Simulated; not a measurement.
# LaSb (rocksalt): zero-pressure volume and bulk modulus with PBEsol

Aim: take the cell of LaSb (rocksalt) to zero pressure with PBEsol, then fit an equation of state.

Computed with an electronic-structure code (DFT PBEsol, scalar-relativistic, plane waves, PAW, unless a step's input says otherwise).

### Step 1. The starting structure

It takes space group Fm-3m (No. 225, cubic). The conventional cell has a = 6.490 Å, b = 6.490 Å, c = 6.490 Å, α = 90.00°, β = 90.00°, γ = 90.00°. Around La (site symmetry m-3m) lie 6 Sb at 3.24 Å. Sb (site symmetry m-3m) has 6 La at 3.24 Å as nearest neighbours.

Coordinates:

```
La Sb
1.0
     0.00000    3.24500    3.24500
     3.24500    0.00000    3.24500
     3.24500    3.24500    0.00000
La Sb
1 1
Direct
  0.50000 0.50000 0.50000
  0.00000 0.00000 0.00000
```

An earlier run on this cell at PBE gave 1.60 GPa at 34.170 Å³/atom (6×6×6 mesh), a metal on this mesh.

### Step 2. At the given cell

Contents of input.yaml:

```yaml
crystal:
  lattice:
    - [0.0, 3.2449990147, 3.2449990147]
    - [3.2449990147, 0.0, 3.2449990147]
    - [3.2449990147, 3.2449990147, 0.0]
  atoms:
    - { symbol: La, position: [0.5, 0.5, 0.5] }
    - { symbol: Sb, position: [0.0, 0.0, 0.0] }
basis:
  ecutwfc: 420
  ecutrho_ratio: 4
kpoints:
  mp_grid: { grid: [6, 6, 6] }
hamiltonian:
  xc: pbesol
scf:
  occupations: { method: gaussian, width: 0.05 }
output:
  forces: true
  stress: true
  eigenvalues: true
```

On the command line:

```
> dft run input.yaml --threads 4 --pin off --max-ram 6144MiB --backend cpu --events-out ev --progress --plain --runs-dir out
```

The log of the run, cut to the lines that bear on the results:

```text
Warning: RAYON_NUM_THREADS=4 ignored (pool sized by the plan → 4); use --threads N
[...]
Pseudopotentials: kind: paw
Pseudopotential: La, paw, valence charge 11, recommended cutoff 420 eV (normal), La.paw
Pseudopotential: Sb, paw, valence charge 15, recommended cutoff 420 eV (normal), Sb.paw
Functional definition: PBEsol
[...]
Crystal: 2 atoms, lattice volume = 68.340 Å³
Basis set: ecut = 420 eV, 1363 PW (Γ), exchange–correlation on 64×64×64 points (8 copies of the dense FFT grid, shifted against one another)
Bands: 17, of which v1, the nominal top of the filled ones, is band 13 counted from 1 (12 counted from 0)
Symmetry: 48 space group operations
Space group: Fm-3m (ITA 225), of the structure as read, at distance tolerance 4.1e-5 Å
k-points: 16 of 216
[...]
SCF iter   1: F=—  HF=-12571.863114 eV  |F-HF|=—  |Δ(HF+E_count)|=         —  Δρ=2.02e-3  dr2=2.73e-3  ethr=1.77e-3  ⟨swp⟩=5.4  Hψ=1224  notcnv=0
[...]
SCF iter   6: F=-12571.861024 eV  HF=-12571.861024 eV  |F-HF|=1.58e-9  |Δ(HF+E_count)|=   2.37e-7  Δρ=5.04e-6  dr2=9.86e-9  ethr=3.85e-10  ⟨swp⟩=4.6  Hψ=1326  notcnv=0
[...]
SCF converged after 6 iterations
Free energy (F): -12571.861024 eV
[...]
E sigma→0 (E₀):  -12571.860968 eV
Entropy (-TS):   -0.000113 eV (-0.057 meV/atom)
Fermi energy:    9.409822 eV
[...]
--- Forces (eV/Å), atoms counted from 1 ---
  atom   1  La     0.00000000    -0.00000000     0.00000000
  atom   2  Sb    -0.00000000     0.00000000    -0.00000000
[...]
--- Stress (GPa, compression-positive) ---
       -0.842760       0.000000       0.000000
        0.000000      -0.842760      -0.000000
        0.000000       0.000000      -0.842760
  P = ⅓ Tr σ = -0.8428 GPa (-8.428 kbar)
--- Band table (eV; the first three rows and the last of 16) ---
  k-point 0: bands = ["-22.9763", "-18.0773", "-18.0773", "-18.0486", "-18.0486", "-18.0486", "-6.5769", "-6.5769", "-6.5769", "0.5471", "9.7189", "9.7189", "9.7189", "10.7688", "10.7688", "10.7688", "11.4255"]
[...]
```

Run time: 1.8 s. Hardware: 4 threads of Intel Xeon Platinum 8488C (Sapphire Rapids), shared host; peak memory 0.42 GiB.

This gives: volume 34.170 Å³/atom, pressure -0.84 GPa, a metal on this mesh.

### Step 3. Stepping to 33.978 Å³/atom

Edit input.yaml of step 2 so:

```diff
@@ -2,5 +2,5 @@
   lattice:
-    - [0.0, 3.2449990147, 3.2449990147]
-    - [3.2449990147, 0.0, 3.2449990147]
-    - [3.2449990147, 3.2449990147, 0.0]
+    - [0.0, 3.2389103658, 3.2389103658]
+    - [3.2389103658, 0.0, 3.2389103658]
+    - [3.2389103658, 3.2389103658, 0.0]
   atoms:
```

On the command line:

```
> dft run input.yaml --threads 4 --pin off --max-ram 6144MiB --backend cpu --events-out ev --progress --plain --runs-dir out
```

The log of the run, cut to the lines that bear on the results:

```text
Warning: RAYON_NUM_THREADS=4 ignored (pool sized by the plan → 4); use --threads N
[...]
Pseudopotentials: kind: paw
Pseudopotential: La, paw, valence charge 11, recommended cutoff 420 eV (normal), La.paw
Pseudopotential: Sb, paw, valence charge 15, recommended cutoff 420 eV (normal), Sb.paw
Functional definition: PBEsol
[...]
Crystal: 2 atoms, lattice volume = 67.956 Å³
Basis set: ecut = 420 eV, 1363 PW (Γ), exchange–correlation on 64×64×64 points (8 copies of the dense FFT grid, shifted against one another)
Bands: 17, of which v1, the nominal top of the filled ones, is band 13 counted from 1 (12 counted from 0)
Symmetry: 48 space group operations
Space group: Fm-3m (ITA 225), of the structure as read, at distance tolerance 4.1e-5 Å
k-points: 16 of 216
[...]
SCF iter   1: F=—  HF=-12571.864725 eV  |F-HF|=—  |Δ(HF+E_count)|=         —  Δρ=2.04e-3  dr2=2.78e-3  ethr=1.77e-3  ⟨swp⟩=5.3  Hψ=1223  notcnv=0
[...]
SCF iter   6: F=-12571.862686 eV  HF=-12571.862686 eV  |F-HF|=6.37e-10  |Δ(HF+E_count)|=   2.46e-7  Δρ=5.62e-6  dr2=1.23e-8  ethr=3.85e-10  ⟨swp⟩=4.6  Hψ=1333  notcnv=0
[...]
SCF converged after 6 iterations
Free energy (F): -12571.862686 eV
[...]
E sigma→0 (E₀):  -12571.862605 eV
Entropy (-TS):   -0.000162 eV (-0.081 meV/atom)
Fermi energy:    9.475485 eV
[...]
--- Forces (eV/Å), atoms counted from 1 ---
  atom   1  La     0.00000000    -0.00000000    -0.00000000
  atom   2  Sb    -0.00000000     0.00000000    -0.00000000
[...]
--- Stress (GPa, compression-positive) ---
       -0.533733       0.000000      -0.000000
       -0.000000      -0.533733       0.000000
       -0.000000       0.000000      -0.533733
  P = ⅓ Tr σ = -0.5337 GPa (-5.337 kbar)
--- Band table (eV; the first three rows and the last of 16) ---
  k-point 0: bands = ["-22.8875", "-18.0098", "-18.0098", "-17.9806", "-17.9806", "-17.9806", "-6.4899", "-6.4899", "-6.4899", "0.6025", "9.7926", "9.7926", "9.7926", "10.8380", "10.8380", "10.8380", "11.5109"]
[...]
```

Run time: 0.63 s. Hardware: 4 threads of Intel Xeon Platinum 8488C (Sapphire Rapids), shared host; peak memory 0.43 GiB.

In short: volume 33.978 Å³/atom, pressure -0.53 GPa, no gap.

### Step 4. Stepping to 33.660 Å³/atom

Edit input.yaml of step 3 so:

```diff
@@ -2,5 +2,5 @@
   lattice:
-    - [0.0, 3.2389103658, 3.2389103658]
-    - [3.2389103658, 0.0, 3.2389103658]
-    - [3.2389103658, 3.2389103658, 0.0]
+    - [0.0, 3.2287702869, 3.2287702869]
+    - [3.2287702869, 0.0, 3.2287702869]
+    - [3.2287702869, 3.2287702869, 0.0]
   atoms:
```

On the command line:

```
> dft run input.yaml --threads 4 --pin off --max-ram 6144MiB --backend cpu --events-out ev --progress --plain --runs-dir out
```

The log of the run, cut to the lines that bear on the results:

```text
Warning: RAYON_NUM_THREADS=4 ignored (pool sized by the plan → 4); use --threads N
[...]
Pseudopotentials: kind: paw
Pseudopotential: La, paw, valence charge 11, recommended cutoff 420 eV (normal), La.paw
Pseudopotential: Sb, paw, valence charge 15, recommended cutoff 420 eV (normal), Sb.paw
Functional definition: PBEsol
[...]
Crystal: 2 atoms, lattice volume = 67.320 Å³
Basis set: ecut = 420 eV, 1363 PW (Γ), exchange–correlation on 64×64×64 points (8 copies of the dense FFT grid, shifted against one another)
Bands: 17, of which v1, the nominal top of the filled ones, is band 13 counted from 1 (12 counted from 0)
Symmetry: 48 space group operations
Space group: Fm-3m (ITA 225), of the structure as read, at distance tolerance 4.1e-5 Å
k-points: 16 of 216
[...]
SCF iter   1: F=—  HF=-12571.865891 eV  |F-HF|=—  |Δ(HF+E_count)|=         —  Δρ=2.08e-3  dr2=2.96e-3  ethr=1.77e-3  ⟨swp⟩=5.4  Hψ=1210  notcnv=0
[...]
SCF iter   6: F=-12571.863753 eV  HF=-12571.863753 eV  |F-HF|=9.26e-10  |Δ(HF+E_count)|=   2.11e-7  Δρ=3.04e-6  dr2=3.89e-9  ethr=3.85e-10  ⟨swp⟩=6.2  Hψ=1277  notcnv=0
[...]
SCF converged after 6 iterations
Free energy (F): -12571.863753 eV
[...]
E sigma→0 (E₀):  -12571.863612 eV
Entropy (-TS):   -0.000280 eV (-0.140 meV/atom)
Fermi energy:    9.585836 eV
[...]
--- Forces (eV/Å), atoms counted from 1 ---
  atom   1  La     0.00000000    -0.00000000     0.00000000
  atom   2  Sb    -0.00000000     0.00000000    -0.00000000
[...]
--- Stress (GPa, compression-positive) ---
       -0.001987      -0.000000       0.000000
       -0.000000      -0.001987       0.000000
        0.000000       0.000000      -0.001987
  P = ⅓ Tr σ = -0.0020 GPa (-0.020 kbar)
--- Band table (eV; the first three rows and the last of 16) ---
  k-point 0: bands = ["-22.7386", "-17.8969", "-17.8969", "-17.8669", "-17.8669", "-17.8669", "-6.3438", "-6.3438", "-6.3438", "0.6956", "9.9164", "9.9164", "9.9164", "10.9542", "10.9542", "10.9542", "11.6540"]
[...]
```

It took 0.56 s on 4 threads of Intel Xeon Platinum 8488C (Sapphire Rapids), shared host; peak memory 0.42 GiB.

Read off: volume 33.660 Å³/atom, pressure 0.00 GPa, metallic.

### Step 5. Volume × 0.98 of the new zero

Edit input.yaml of step 4 so:

```diff
@@ -2,5 +2,5 @@
   lattice:
-    - [0.0, 3.2287702869, 3.2287702869]
-    - [3.2287702869, 0.0, 3.2287702869]
-    - [3.2287702869, 3.2287702869, 0.0]
+    - [0.0, 3.2071000347, 3.2071000347]
+    - [3.2071000347, 0.0, 3.2071000347]
+    - [3.2071000347, 3.2071000347, 0.0]
   atoms:
```

On the command line:

```
> dft run input.yaml --threads 4 --pin off --max-ram 6144MiB --backend cpu --events-out ev --progress --plain --runs-dir out
```

The log of the run, cut to the lines that bear on the results:

```text
Warning: RAYON_NUM_THREADS=4 ignored (pool sized by the plan → 4); use --threads N
[...]
Pseudopotentials: kind: paw
Pseudopotential: La, paw, valence charge 11, recommended cutoff 420 eV (normal), La.paw
Pseudopotential: Sb, paw, valence charge 15, recommended cutoff 420 eV (normal), Sb.paw
Functional definition: PBEsol
[...]
Crystal: 2 atoms, lattice volume = 65.973 Å³
Basis set: ecut = 420 eV, 1243 PW (Γ), exchange–correlation on 64×64×64 points (8 copies of the dense FFT grid, shifted against one another)
Bands: 17, of which v1, the nominal top of the filled ones, is band 13 counted from 1 (12 counted from 0)
Symmetry: 48 space group operations
Space group: Fm-3m (ITA 225), of the structure as read, at distance tolerance 4.0e-5 Å
k-points: 16 of 216
[...]
SCF iter   1: F=—  HF=-12571.860986 eV  |F-HF|=—  |Δ(HF+E_count)|=         —  Δρ=2.14e-3  dr2=3.18e-3  ethr=1.77e-3  ⟨swp⟩=5.4  Hψ=1225  notcnv=0
[...]
SCF iter   6: F=-12571.858788 eV  HF=-12571.858788 eV  |F-HF|=2.18e-9  |Δ(HF+E_count)|=   2.35e-7  Δρ=5.47e-6  dr2=1.09e-8  ethr=3.85e-10  ⟨swp⟩=4.7  Hψ=1338  notcnv=0
[...]
SCF converged after 6 iterations
Free energy (F): -12571.858788 eV
[...]
E sigma→0 (E₀):  -12571.858416 eV
Entropy (-TS):   -0.000744 eV (-0.372 meV/atom)
Fermi energy:    9.826135 eV
[...]
--- Forces (eV/Å), atoms counted from 1 ---
  atom   1  La     0.00000000     0.00000000    -0.00000000
  atom   2  Sb    -0.00000000     0.00000000     0.00000000
[...]
--- Stress (GPa, compression-positive) ---
        1.201320      -0.000000      -0.000000
        0.000000       1.201320       0.000000
       -0.000000      -0.000000       1.201320
  P = ⅓ Tr σ = 1.2013 GPa (12.013 kbar)
--- Band table (eV; the first three rows and the last of 16) ---
  k-point 0: bands = ["-22.4155", "-17.6532", "-17.6532", "-17.6215", "-17.6215", "-17.6215", "-6.0269", "-6.0269", "-6.0269", "0.8980", "10.1855", "10.1855", "10.1855", "11.2068", "11.2068", "11.2068", "11.9639"]
[...]
```

It took 0.62 s on 4 threads of Intel Xeon Platinum 8488C (Sapphire Rapids), shared host; peak memory 0.42 GiB.

Result: volume 32.987 Å³/atom, pressure 1.20 GPa, a metal on this mesh.

### Step 6. Volume × 1.02 of the new zero

Edit input.yaml of step 5 so:

```diff
@@ -2,5 +2,5 @@
   lattice:
-    - [0.0, 3.2071000347, 3.2071000347]
-    - [3.2071000347, 0.0, 3.2071000347]
-    - [3.2071000347, 3.2071000347, 0.0]
+    - [0.0, 3.2501534947, 3.2501534947]
+    - [3.2501534947, 0.0, 3.2501534947]
+    - [3.2501534947, 3.2501534947, 0.0]
   atoms:
```

On the command line:

```
> dft run input.yaml --threads 4 --pin off --max-ram 6144MiB --backend cpu --events-out ev --progress --plain --runs-dir out
```

The log of the run, cut to the lines that bear on the results:

```text
Warning: RAYON_NUM_THREADS=4 ignored (pool sized by the plan → 4); use --threads N
[...]
Pseudopotentials: kind: paw
Pseudopotential: La, paw, valence charge 11, recommended cutoff 420 eV (normal), La.paw
Pseudopotential: Sb, paw, valence charge 15, recommended cutoff 420 eV (normal), Sb.paw
Functional definition: PBEsol
[...]
Crystal: 2 atoms, lattice volume = 68.666 Å³
Basis set: ecut = 420 eV, 1363 PW (Γ), exchange–correlation on 64×64×64 points (8 copies of the dense FFT grid, shifted against one another)
Bands: 17, of which v1, the nominal top of the filled ones, is band 13 counted from 1 (12 counted from 0)
Symmetry: 48 space group operations
Space group: Fm-3m (ITA 225), of the structure as read, at distance tolerance 4.1e-5 Å
k-points: 16 of 216
[...]
SCF iter   1: F=—  HF=-12571.861056 eV  |F-HF|=—  |Δ(HF+E_count)|=         —  Δρ=2.01e-3  dr2=2.68e-3  ethr=1.77e-3  ⟨swp⟩=5.3  Hψ=1222  notcnv=0
[...]
SCF iter   6: F=-12571.859044 eV  HF=-12571.859044 eV  |F-HF|=1.57e-9  |Δ(HF+E_count)|=   2.27e-7  Δρ=4.52e-6  dr2=8.22e-9  ethr=3.85e-10  ⟨swp⟩=4.4  Hψ=1308  notcnv=0
[...]
SCF converged after 6 iterations
Free energy (F): -12571.859044 eV
[...]
E sigma→0 (E₀):  -12571.859003 eV
Entropy (-TS):   -0.000082 eV (-0.041 meV/atom)
Fermi energy:    9.354592 eV
[...]
--- Forces (eV/Å), atoms counted from 1 ---
  atom   1  La     0.00000000    -0.00000000    -0.00000000
  atom   2  Sb    -0.00000000     0.00000000     0.00000000
[...]
--- Stress (GPa, compression-positive) ---
       -1.098720      -0.000000       0.000000
        0.000000      -1.098720      -0.000000
       -0.000000       0.000000      -1.098720
  P = ⅓ Tr σ = -1.0987 GPa (-10.987 kbar)
--- Band table (eV; the first three rows and the last of 16) ---
  k-point 0: bands = ["-23.0511", "-18.1342", "-18.1342", "-18.1058", "-18.1058", "-18.1058", "-6.6502", "-6.6502", "-6.6502", "0.5005", "9.6569", "9.6569", "9.6569", "10.7105", "10.7105", "10.7105", "11.3536"]
[...]
```

Wall time 0.57 s (4 threads of Intel Xeon Platinum 8488C (Sapphire Rapids), shared host); peak memory 0.42 GiB.

Read off: volume 34.333 Å³/atom, pressure -1.10 GPa, a metal on this mesh.

### Step 7. Volume × 0.96 of the new zero

Edit input.yaml of step 6 so:

```diff
@@ -2,5 +2,5 @@
   lattice:
-    - [0.0, 3.2501534947, 3.2501534947]
-    - [3.2501534947, 0.0, 3.2501534947]
-    - [3.2501534947, 3.2501534947, 0.0]
+    - [0.0, 3.1851329067, 3.1851329067]
+    - [3.1851329067, 0.0, 3.1851329067]
+    - [3.1851329067, 3.1851329067, 0.0]
   atoms:
```

On the command line:

```
> dft run input.yaml --threads 4 --pin off --max-ram 6144MiB --backend cpu --events-out ev --progress --plain --runs-dir out
```

The log of the run, cut to the lines that bear on the results:

```text
Warning: RAYON_NUM_THREADS=4 ignored (pool sized by the plan → 4); use --threads N
[...]
Pseudopotentials: kind: paw
Pseudopotential: La, paw, valence charge 11, recommended cutoff 420 eV (normal), La.paw
Pseudopotential: Sb, paw, valence charge 15, recommended cutoff 420 eV (normal), Sb.paw
Functional definition: PBEsol
[...]
Crystal: 2 atoms, lattice volume = 64.627 Å³
Basis set: ecut = 420 eV, 1243 PW (Γ), exchange–correlation on 64×64×64 points (8 copies of the dense FFT grid, shifted against one another)
Bands: 17, of which v1, the nominal top of the filled ones, is band 13 counted from 1 (12 counted from 0)
Symmetry: 48 space group operations
Space group: Fm-3m (ITA 225), of the structure as read, at distance tolerance 4.0e-5 Å
k-points: 16 of 216
[...]
SCF iter   1: F=—  HF=-12571.845903 eV  |F-HF|=—  |Δ(HF+E_count)|=         —  Δρ=2.23e-3  dr2=3.49e-3  ethr=1.77e-3  ⟨swp⟩=5.6  Hψ=1242  notcnv=0
[...]
SCF iter   6: F=-12571.843282 eV  HF=-12571.843282 eV  |F-HF|=4.35e-9  |Δ(HF+E_count)|=   3.29e-7  Δρ=4.08e-6  dr2=7.30e-9  ethr=3.85e-10  ⟨swp⟩=4.2  Hψ=1376  notcnv=0
[...]
SCF converged after 6 iterations
Free energy (F): -12571.843282 eV
[...]
E sigma→0 (E₀):  -12571.842523 eV
Entropy (-TS):   -0.001517 eV (-0.758 meV/atom)
Fermi energy:    10.076583 eV
[...]
--- Forces (eV/Å), atoms counted from 1 ---
  atom   1  La     0.00000000     0.00000000     0.00000000
  atom   2  Sb    -0.00000000     0.00000000     0.00000000
[...]
--- Stress (GPa, compression-positive) ---
        2.505656       0.000000      -0.000000
       -0.000000       2.505656       0.000000
       -0.000000       0.000000       2.505656
  P = ⅓ Tr σ = 2.5057 GPa (25.057 kbar)
--- Band table (eV; the first three rows and the last of 16) ---
  k-point 0: bands = ["-22.0817", "-17.4057", "-17.4057", "-17.3721", "-17.3721", "-17.3721", "-5.6989", "-5.6989", "-5.6989", "1.1072", "10.4636", "10.4636", "10.4636", "11.4688", "11.4688", "11.4688", "12.2747"]
[...]
```

Wall time 0.54 s (4 threads of Intel Xeon Platinum 8488C (Sapphire Rapids), shared host); peak memory 0.42 GiB.

Read off: volume 32.313 Å³/atom, pressure 2.51 GPa, a metal on this mesh.

### Step 8. Volume × 1.04 of the new zero

Edit input.yaml of step 7 so:

```diff
@@ -2,5 +2,5 @@
   lattice:
-    - [0.0, 3.1851329067, 3.1851329067]
-    - [3.1851329067, 0.0, 3.1851329067]
-    - [3.1851329067, 3.1851329067, 0.0]
+    - [0.0, 3.2712589789, 3.2712589789]
+    - [3.2712589789, 0.0, 3.2712589789]
+    - [3.2712589789, 3.2712589789, 0.0]
   atoms:
```

On the command line:

```
> dft run input.yaml --threads 4 --pin off --max-ram 6144MiB --backend cpu --events-out ev --progress --plain --runs-dir out
```

The log of the run, cut to the lines that bear on the results:

```text
Warning: RAYON_NUM_THREADS=4 ignored (pool sized by the plan → 4); use --threads N
[...]
Pseudopotentials: kind: paw
Pseudopotential: La, paw, valence charge 11, recommended cutoff 420 eV (normal), La.paw
Pseudopotential: Sb, paw, valence charge 15, recommended cutoff 420 eV (normal), Sb.paw
Functional definition: PBEsol
[...]
Crystal: 2 atoms, lattice volume = 70.012 Å³
Basis set: ecut = 420 eV, 1363 PW (Γ), exchange–correlation on 64×64×64 points (8 copies of the dense FFT grid, shifted against one another)
Bands: 17, of which v1, the nominal top of the filled ones, is band 13 counted from 1 (12 counted from 0)
Symmetry: 48 space group operations
Space group: Fm-3m (ITA 225), of the structure as read, at distance tolerance 4.1e-5 Å
k-points: 16 of 216
[...]
SCF iter   1: F=—  HF=-12571.847271 eV  |F-HF|=—  |Δ(HF+E_count)|=         —  Δρ=1.96e-3  dr2=2.45e-3  ethr=1.77e-3  ⟨swp⟩=5.3  Hψ=1219  notcnv=0
[...]
SCF iter   6: F=-12571.845577 eV  HF=-12571.845577 eV  |F-HF|=7.22e-10  |Δ(HF+E_count)|=   2.06e-7  Δρ=5.52e-6  dr2=1.40e-8  ethr=3.85e-10  ⟨swp⟩=4.9  Hψ=1419  notcnv=0
[...]
SCF converged after 6 iterations
Free energy (F): -12571.845577 eV
[...]
E sigma→0 (E₀):  -12571.845567 eV
Entropy (-TS):   -0.000020 eV (-0.010 meV/atom)
Fermi energy:    9.131831 eV
[...]
--- Forces (eV/Å), atoms counted from 1 ---
  atom   1  La     0.00000000    -0.00000000     0.00000000
  atom   2  Sb    -0.00000000     0.00000000    -0.00000000
[...]
--- Stress (GPa, compression-positive) ---
       -2.092270       0.000000       0.000000
       -0.000000      -2.092270       0.000000
        0.000000       0.000000      -2.092270
  P = ⅓ Tr σ = -2.0923 GPa (-20.923 kbar)
--- Band table (eV; the first three rows and the last of 16) ---
  k-point 0: bands = ["-23.3534", "-18.3644", "-18.3644", "-18.3376", "-18.3376", "-18.3376", "-6.9465", "-6.9465", "-6.9465", "0.3128", "9.4067", "9.4067", "9.4067", "10.4752", "10.4752", "10.4752", "11.0625"]
[...]
```

Wall time 0.57 s (4 threads of Intel Xeon Platinum 8488C (Sapphire Rapids), shared host); peak memory 0.42 GiB.

Result: volume 35.006 Å³/atom, pressure -2.09 GPa, metallic.

### Step 9. Energy and pressure against volume

Energies have the smearing extrapolated to zero and count from the lowest point.

| volume (Å³/atom) | energy (meV/atom) | pressure (GPa) |
| --- | --- | --- |
| 32.313 | 10.54 | 2.51 |
| 32.987 | 2.60 | 1.20 |
| 33.660 | 0.00 | 0.00 |
| 34.333 | 2.30 | -1.10 |
| 35.006 | 9.02 | -2.09 |

volume (Å³/atom), energy (meV/atom) and a bar:
```
    32.31       10.5 ##############################
    32.99        2.6 #######
    33.66        0.0 
    34.33        2.3 #######
    35.01        9.0 ##########################
```

### Step 10. Results

```
       quantity           value
             V0  33.669 Å³/atom
             B0          58 GPa
gap on the mesh    none (metal)
    time in all           5.3 s
```

**Reading.** PBEsol puts the minimum at 33.67 Å³/atom, -1.5 % from the cell given, which stood at 1.6 GPa under PBE, with a bulk modulus of 58 GPa. The PAW datasets were made for PBE. Spin–orbit coupling is left out, though the cell holds La; it can open a gap where p bands cross.
